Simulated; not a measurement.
The calculation used DFT PBE, scalar-relativistic, plane waves, PAW. All cells share a 420 eV cutoff and Γ-centred k meshes spaced about 0.3 Å⁻¹ or finer (0.25 for metals, 2π included). These runs have no spin polarisation.

These are static total energies at zero pressure.

Two forms of Ti2Te2S were relaxed alike.

A.

Space group R-3m:H (No. 166). a = 3.568 Å, b = 3.568 Å, c = 32.334 Å, α = 90.00°, β = 90.00°, γ = 120.00°
```json
{"atom": "Ti", "site": "6c", "symmetry": "3m", "x": "0.6667", "y": "0.3333", "z": "0.9578"}
{"atom": "Te", "site": "6c", "symmetry": "3m", "x": "0.3333", "y": "0.6667", "z": "0.7675"}
{"atom": "S", "site": "3a", "symmetry": "-3m", "x": "0.0000", "y": "0.0000", "z": "0.0000"}
```

B.

Space group P-3m1 (No. 164). a = 3.618 Å, b = 3.618 Å, c = 10.205 Å, α = 90.00°, β = 90.00°, γ = 120.00°
| atom | site | symmetry | x | y | z |
| --- | --- | --- | --- | --- | --- |
| Ti | 2d | 3m. | 0.6667 | 0.3333 | 0.8756 |
| Te | 2d | 3m. | 0.3333 | 0.6667 | 0.6924 |
| S | 1a | -3m. | 0.0000 | 0.0000 | 0.0000 |

**Question.** Which would you expect to be lower, and how large is the difference?

**Answer.** B is lower, by 92 meV/atom. A has space group R-3m (No. 166), 23.8 Å³/atom and no gap on its mesh; B has space group P-3m1 (No. 164), 23.1 Å³/atom and no gap. In A, Ti is surrounded by 3 S at 2.47 Å and 3 Te at 2.80 Å; around Te lie 3 Ti at 2.80 Å, 1 S at 3.26 Å and 6 Te at 3.57 Å; S is surrounded by 6 Ti at 2.47 Å and 2 Te at 3.26 Å. In B, Ti is surrounded by 3 S at 2.44 Å and 3 Te at 2.80 Å; Te is surrounded by 3 Ti at 2.80 Å; S has 6 Ti at 2.44 Å. Both come from trial cells of a structure search.

No dispersion correction is applied, so the spacing and binding between layers, chains or molecules are poorly described (R-3m, P-3m1), and this can change margins and order among such cells. Spin–orbit coupling, which can matter for Te, is left out. Trial moments fell under 0.15 μB along the way in R-3m and P-3m1; another start might hold them. With atoms moved at random, B came back. A had no clear such test and can be a saddle point.

Wall time of the runs, where recorded: PBE cell relaxation (4 runs, 5 atoms), 76 s to 11 min each on one thread; PBE phonon run, 11 min on 3 threads. They ran on Intel Xeon at 2.5 GHz (Skylake/Cascade Lake). Launch command of the longest: `dft run input.yaml --threads 3 --pin off --max-ram 7680MiB --backend cpu --events-out ev --progress --plain --runs-dir out`. Each time covers all that its run computed. The hosts were shared, so the times are rough. The program was a development build.
